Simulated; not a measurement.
# ZrC (rocksalt): from the first guess to the electronic structure

Task: find the zero-pressure cell of ZrC (rocksalt) and describe its electrons.

Method: DFT PBEsol, scalar-relativistic, plane waves, PAW.

**Measured values to compare with.**

From a printed reference work, monograph, for a bulk crystal of ZrC: lattice constant a 4.698 Å.

How close the calculation comes is told below.

## (1) The starting structure

It takes space group Fm-3m (No. 225, cubic). The conventional cell has a = 4.716 Å, b = 4.716 Å, c = 4.716 Å, α = 90.00°, β = 90.00°, γ = 90.00°. Zr (site symmetry m-3m) is surrounded by 6 C at 2.36 Å. Around C (site symmetry m-3m) lie 6 Zr at 2.36 Å.

Structure file:

```
CELL_PARAMETERS angstrom
0.00000 2.35802 2.35802
2.35802 0.00000 2.35802
2.35802 2.35802 0.00000
ATOMIC_POSITIONS crystal
Zr 0.50000 0.50000 0.50000
C 0.00000 0.00000 0.00000
```

## (2) The first run

The input, input.yaml:

```yaml
crystal:
  lattice:
    - [0.0, 2.3580219528, 2.3580219528]
    - [2.3580219528, 0.0, 2.3580219528]
    - [2.3580219528, 2.3580219528, 0.0]
  atoms:
    - { symbol: Zr, position: [0.5, 0.5, 0.5] }
    - { symbol: C, position: [0.0, 0.0, 0.0] }
basis:
  ecutwfc: 420
  ecutrho_ratio: 4
kpoints:
  mp_grid: { grid: [12, 12, 12] }
hamiltonian:
  xc: pbesol
scf:
  occupations: { method: gaussian, width: 0.05 }
output:
  forces: true
  stress: true
  eigenvalues: true
```

The log of the run, shortened:

```text
Warning: RAYON_NUM_THREADS=4 ignored (pool sized by the plan → 4); use --threads N
[...]
Pseudopotentials: kind: paw
Pseudopotential: Zr, paw, valence charge 12, recommended cutoff 420 eV (normal), Zr.paw
Pseudopotential: C, paw, valence charge 4, recommended cutoff 420 eV (normal), C.paw
Functional definition: PBEsol
[...]
Crystal: 2 atoms, lattice volume = 26.222 Å³
Basis set: ecut = 420 eV, 531 PW (Γ), exchange–correlation on 48×48×48 points (8 copies of the dense FFT grid, shifted against one another)
Bands: 12, of which v1, the nominal top of the filled ones, is band 8 counted from 1 (7 counted from 0)
Symmetry: 48 space group operations
Space group: Fm-3m (ITA 225), of the structure as read, at distance tolerance 3.0e-5 Å
k-points: 72 of 1728
[...]
SCF iter   1: F=—  HF=-4377.161352 eV  |F-HF|=—  |Δ(HF+E_count)|=         —  Δρ=8.60e-3  dr2=2.48e-2  ethr=1.77e-3  ⟨swp⟩=5.0  Hψ=4338  notcnv=0
[...]
SCF iter   6: F=-4377.155353 eV  HF=-4377.155353 eV  |F-HF|=3.18e-11  |Δ(HF+E_count)|=   2.33e-9  Δρ=7.41e-7  dr2=7.02e-11  ethr=2.20e-11  ⟨swp⟩=1.9  Hψ=2748  notcnv=0
[...]
SCF converged after 6 iterations
Free energy (F): -4377.155353 eV
[...]
E sigma→0 (E₀):  -4377.154967 eV
Entropy (-TS):   -0.000772 eV (-0.386 meV/atom)
Fermi energy:    14.650229 eV
[...]
--- Forces (eV/Å), atoms counted from 1 ---
  atom   1  Zr     0.00000000    -0.00000000    -0.00000000
  atom   2  C     -0.00000000     0.00000000    -0.00000000
[...]
--- Stress (GPa, compression-positive) ---
       -6.620575       0.000000      -0.000000
       -0.000000      -6.620575       0.000000
        0.000000       0.000000      -6.620575
  P = ⅓ Tr σ = -6.6206 GPa (-66.206 kbar)
--- Band table (eV; the first three rows and the last of 72) ---
  k-point 0: bands = ["-33.4400", "-11.1864", "-11.1864", "-11.1864", "3.3249", "15.5250", "15.5250", "15.5250", "15.6283", "15.6283", "15.6283", "17.3501"]
[...]
```

Wall time 0.97 s (4 threads of an x86-64 CPU, shared host); peak memory 0.37 GiB.

Read off: volume 13.111 Å³/atom, pressure -6.62 GPa, metallic.

## (3) Volume 12.533 Å³/atom

Changes to input.yaml since step 2:

```diff
@@ -2,5 +2,5 @@
   lattice:
-    - [0.0, 2.3580219528, 2.3580219528]
-    - [2.3580219528, 0.0, 2.3580219528]
-    - [2.3580219528, 2.3580219528, 0.0]
+    - [0.0, 2.3228065191, 2.3228065191]
+    - [2.3228065191, 0.0, 2.3228065191]
+    - [2.3228065191, 2.3228065191, 0.0]
   atoms:
```

The log of the run, shortened:

```text
Warning: RAYON_NUM_THREADS=4 ignored (pool sized by the plan → 4); use --threads N
[...]
Pseudopotentials: kind: paw
Pseudopotential: Zr, paw, valence charge 12, recommended cutoff 420 eV (normal), Zr.paw
Pseudopotential: C, paw, valence charge 4, recommended cutoff 420 eV (normal), C.paw
Functional definition: PBEsol
[...]
Crystal: 2 atoms, lattice volume = 25.065 Å³
Basis set: ecut = 420 eV, 531 PW (Γ), exchange–correlation on 48×48×48 points (8 copies of the dense FFT grid, shifted against one another)
Bands: 12, of which v1, the nominal top of the filled ones, is band 8 counted from 1 (7 counted from 0)
Symmetry: 48 space group operations
Space group: Fm-3m (ITA 225), of the structure as read, at distance tolerance 2.9e-5 Å
k-points: 72 of 1728
[...]
SCF iter   1: F=—  HF=-4377.174133 eV  |F-HF|=—  |Δ(HF+E_count)|=         —  Δρ=9.37e-3  dr2=2.82e-2  ethr=1.77e-3  ⟨swp⟩=5.0  Hψ=4360  notcnv=0
[...]
SCF iter   6: F=-4377.167289 eV  HF=-4377.167289 eV  |F-HF|=1.02e-10  |Δ(HF+E_count)|=   1.70e-9  Δρ=8.76e-7  dr2=1.46e-10  ethr=3.33e-11  ⟨swp⟩=1.9  Hψ=2750  notcnv=0
[...]
SCF converged after 6 iterations
Free energy (F): -4377.167289 eV
[...]
E sigma→0 (E₀):  -4377.166892 eV
Entropy (-TS):   -0.000794 eV (-0.397 meV/atom)
Fermi energy:    15.414494 eV
[...]
--- Forces (eV/Å), atoms counted from 1 ---
  atom   1  Zr     0.00000000    -0.00000000    -0.00000000
  atom   2  C     -0.00000000     0.00000000     0.00000000
[...]
--- Stress (GPa, compression-positive) ---
        3.708393      -0.000000      -0.000000
        0.000000       3.708393       0.000000
        0.000000       0.000000       3.708393
  P = ⅓ Tr σ = 3.7084 GPa (37.084 kbar)
--- Band table (eV; the first three rows and the last of 72) ---
  k-point 0: bands = ["-32.4976", "-10.2136", "-10.2136", "-10.2136", "3.9335", "16.3003", "16.3003", "16.3003", "16.4094", "16.4094", "16.4094", "18.2478"]
[...]
```

It took 0.65 s on 4 threads of an x86-64 CPU, shared host; peak memory 0.37 GiB.

This gives: volume 12.533 Å³/atom, pressure 3.71 GPa, metallic.

## (4) Next volume: 12.724 Å³/atom

Changes to input.yaml since step 3:

```diff
@@ -2,5 +2,5 @@
   lattice:
-    - [0.0, 2.3228065191, 2.3228065191]
-    - [2.3228065191, 0.0, 2.3228065191]
-    - [2.3228065191, 2.3228065191, 0.0]
+    - [0.0, 2.3345844199, 2.3345844199]
+    - [2.3345844199, 0.0, 2.3345844199]
+    - [2.3345844199, 2.3345844199, 0.0]
   atoms:
```

The log of the run, shortened:

```text
Warning: RAYON_NUM_THREADS=4 ignored (pool sized by the plan → 4); use --threads N
[...]
Pseudopotentials: kind: paw
Pseudopotential: Zr, paw, valence charge 12, recommended cutoff 420 eV (normal), Zr.paw
Pseudopotential: C, paw, valence charge 4, recommended cutoff 420 eV (normal), C.paw
Functional definition: PBEsol
[...]
Crystal: 2 atoms, lattice volume = 25.448 Å³
Basis set: ecut = 420 eV, 531 PW (Γ), exchange–correlation on 48×48×48 points (8 copies of the dense FFT grid, shifted against one another)
Bands: 12, of which v1, the nominal top of the filled ones, is band 8 counted from 1 (7 counted from 0)
Symmetry: 48 space group operations
Space group: Fm-3m (ITA 225), of the structure as read, at distance tolerance 2.9e-5 Å
k-points: 72 of 1728
[...]
SCF iter   1: F=—  HF=-4377.178204 eV  |F-HF|=—  |Δ(HF+E_count)|=         —  Δρ=9.08e-3  dr2=2.69e-2  ethr=1.77e-3  ⟨swp⟩=5.0  Hψ=4348  notcnv=0
[...]
SCF iter   6: F=-4377.171678 eV  HF=-4377.171678 eV  |F-HF|=9.00e-11  |Δ(HF+E_count)|=   2.16e-9  Δρ=9.28e-7  dr2=1.45e-10  ethr=3.38e-11  ⟨swp⟩=1.9  Hψ=2780  notcnv=0
[...]
SCF converged after 6 iterations
Free energy (F): -4377.171678 eV
[...]
E sigma→0 (E₀):  -4377.171264 eV
Entropy (-TS):   -0.000827 eV (-0.414 meV/atom)
Fermi energy:    15.154958 eV
[...]
--- Forces (eV/Å), atoms counted from 1 ---
  atom   1  Zr     0.00000000    -0.00000000     0.00000000
  atom   2  C     -0.00000000    -0.00000000    -0.00000000
[...]
--- Stress (GPa, compression-positive) ---
        0.023584       0.000000      -0.000000
       -0.000000       0.023584       0.000000
       -0.000000       0.000000       0.023584
  P = ⅓ Tr σ = 0.0236 GPa (0.236 kbar)
--- Band table (eV; the first three rows and the last of 72) ---
  k-point 0: bands = ["-32.8170", "-10.5440", "-10.5440", "-10.5440", "3.7249", "16.0365", "16.0365", "16.0365", "16.1442", "16.1442", "16.1442", "17.9428"]
[...]
```

Wall time 0.67 s (4 threads of an x86-64 CPU, shared host); peak memory 0.38 GiB.

In short: volume 12.724 Å³/atom, pressure 0.02 GPa, metallic.

## (5) Pressure against volume so far

```csv
step,level,mesh,relaxed,volume (Å³/atom),pressure (GPa)
2,PBEsol,12×12×12,nothing,13.111,-6.62
3,PBEsol,12×12×12,nothing,12.533,3.71
4,PBEsol,12×12×12,nothing,12.724,0.02
```

How the cell compares, before and after:

| cell as typed | before | after | change |
| --- | --- | --- | --- |
| a (Å) | 3.335 | 3.302 | -1.0 % |
| b (Å) | 3.335 | 3.302 | -1.0 % |
| c (Å) | 3.335 | 3.302 | -1.0 % |
| volume (Å³/atom) | 13.111 | 12.724 | -3.0 % |
| shortest distance (Å) | 2.358 | 2.335 | -1.0 % |
| space group | Fm-3m | Fm-3m | same |

## (6) The electronic structure

Changes to input.yaml since step 4:

```diff
@@ -13,2 +13,7 @@
   mp_grid: { grid: [12, 12, 12] }
+  band_path:
+    path:
+      - [[0.0, 0.0, 0.0], [0.5, 0.0, 0.5], [0.625, 0.25, 0.625]]
+      - [[0.375, 0.375, 0.75], [0.0, 0.0, 0.0], [0.5, 0.5, 0.5], [0.5, 0.25, 0.75], [0.5, 0.0, 0.5]]
+    npoints: 14
 hamiltonian:
@@ -21 +26,4 @@
   eigenvalues: true
+  populations: true
+  dos: { projected: true, de: 0.02, nscf_kmesh: { grid: [18, 18, 18] } }
+  bader: false
```

The log of the run, shortened:

```text
Warning: RAYON_NUM_THREADS=4 ignored (pool sized by the plan → 4); use --threads N
[...]
Pseudopotentials: kind: paw
Pseudopotential: Zr, paw, valence charge 12, recommended cutoff 420 eV (normal), Zr.paw
Pseudopotential: C, paw, valence charge 4, recommended cutoff 420 eV (normal), C.paw
Functional definition: PBEsol
[...]
Crystal: 2 atoms, lattice volume = 25.448 Å³
Basis set: ecut = 420 eV, 531 PW (Γ), exchange–correlation on 48×48×48 points (8 copies of the dense FFT grid, shifted against one another)
Bands: 12, of which v1, the nominal top of the filled ones, is band 8 counted from 1 (7 counted from 0)
Symmetry: 48 space group operations
Space group: Fm-3m (ITA 225), of the structure as read, at distance tolerance 2.9e-5 Å
k-points: 72 of 1728
[...]
SCF iter   1: F=—  HF=-4377.178204 eV  |F-HF|=—  |Δ(HF+E_count)|=         —  Δρ=9.08e-3  dr2=2.69e-2  ethr=1.77e-3  ⟨swp⟩=5.0  Hψ=4348  notcnv=0
[...]
NSCF: frozen V_eff on 86 k-points
NSCF: frozen V_eff on 195 k-points
SCF converged after 6 iterations
Free energy (F): -4377.171678 eV
[...]
E sigma→0 (E₀):  -4377.171264 eV
Entropy (-TS):   -0.000827 eV (-0.414 meV/atom)
Fermi energy:    15.154958 eV
[...]
--- Forces (eV/Å), atoms counted from 1 ---
  atom   1  Zr     0.00000000     0.00000000     0.00000000
  atom   2  C     -0.00000000     0.00000000     0.00000000
[...]
--- Stress (GPa, compression-positive) ---
        0.023584       0.000000       0.000000
       -0.000000       0.023584       0.000000
        0.000000       0.000000       0.023584
  P = ⅓ Tr σ = 0.0236 GPa (0.236 kbar)
--- Band table (eV; the first three rows and the last of 72) ---
  k-point 0: bands = ["-32.8170", "-10.5440", "-10.5440", "-10.5440", "3.7249", "16.0365", "16.0365", "16.0365", "16.1442", "16.1442", "16.1442", "17.9428"]
[...]
--- Löwdin populations: 2 sites ---
  site symbol       q [e]
     0     Zr     11.2637
     1      C      4.6927
  spilling = 0.002727 (of n_electrons = 16.000000)
```

Run time: 1.4 s. Hardware: 4 threads of an x86-64 CPU, shared host; peak memory 0.38 GiB.

Result: volume 12.724 Å³/atom, pressure 0.02 GPa, no gap.

Levels next to the Fermi level at the named points, in eV from the Fermi level:

| point | filled | empty |
| --- | --- | --- |
| Γ | -11.43 | 0.88 0.88 0.88 |
| X | -10.26 -2.10 -1.95 | 0.02 0.02 |
| U | -3.18 -2.36 -1.67 | 1.42 |
| K | -3.18 -2.36 -1.67 | 1.42 |
| L | -5.49 -3.08 -3.08 |  |
| W | -2.77 -2.44 -2.44 |  |

Empty levels over 2.8 eV, where the set of bands solved is no longer complete, are left out.

Where fewer filled levels are listed, no further ones lie within 9 eV under the Fermi level in the band file.

Bands that cross the Fermi level on the path (counted from 0), with the number of crossings: 5: 3, 6: 3, 7: 6, 8: 2.

States per cell in windows of 1 eV (zero at the Fermi level), total and by projection:

```
from  to  total  C 2p  Zr 4d
  -7  -6   0.00  0.00   0.00
  -6  -5   0.04  0.02   0.02
  -5  -4   0.54  0.25   0.20
  -4  -3   0.93  0.49   0.31
  -3  -2   2.84  1.52   1.17
  -2  -1   1.20  0.61   0.55
  -1   0   0.43  0.27   0.14
   0   1   0.36  0.18   0.16
   1   2   0.59  0.17   0.40
```

Below -7 eV the file holds 1.8 more states, down to its end at -10 eV.

## (7) Results

```
                 quantity                                                                      value
              space group                                                            Fm-3m (No. 225)
        conventional cell  a = 4.669 Å, b = 4.669 Å, c = 4.669 Å, α = 90.00°, β = 90.00°, γ = 90.00°
                   volume                                                             12.724 Å³/atom
                 pressure                                                                   0.02 GPa
                      gap                                                               none (metal)
states at the Fermi level  about 0.31 (mean within 0.5 eV; 0.24 at the level itself) per eV per cell
```

**Reading.** From the first run shown, the volume went from 13.11 to 12.72 Å³/atom (-3.0 %) in 3 runs, where the pressure is zero within 0.02 GPa. Bands cross the Fermi level, so it is a metal at this level, though with only 0.3 states per eV per cell at the Fermi level; the largest share of the states at the Fermi level is C 2p (66 % of the projected weight, then Zr 4d with 32 %). Against the measured lattice constant a of ZrC, 4.698 Å (a printed reference work, monograph), the calculated 4.669 Å is off by -0.6 %. The calculation is for 0 K without zero-point motion.
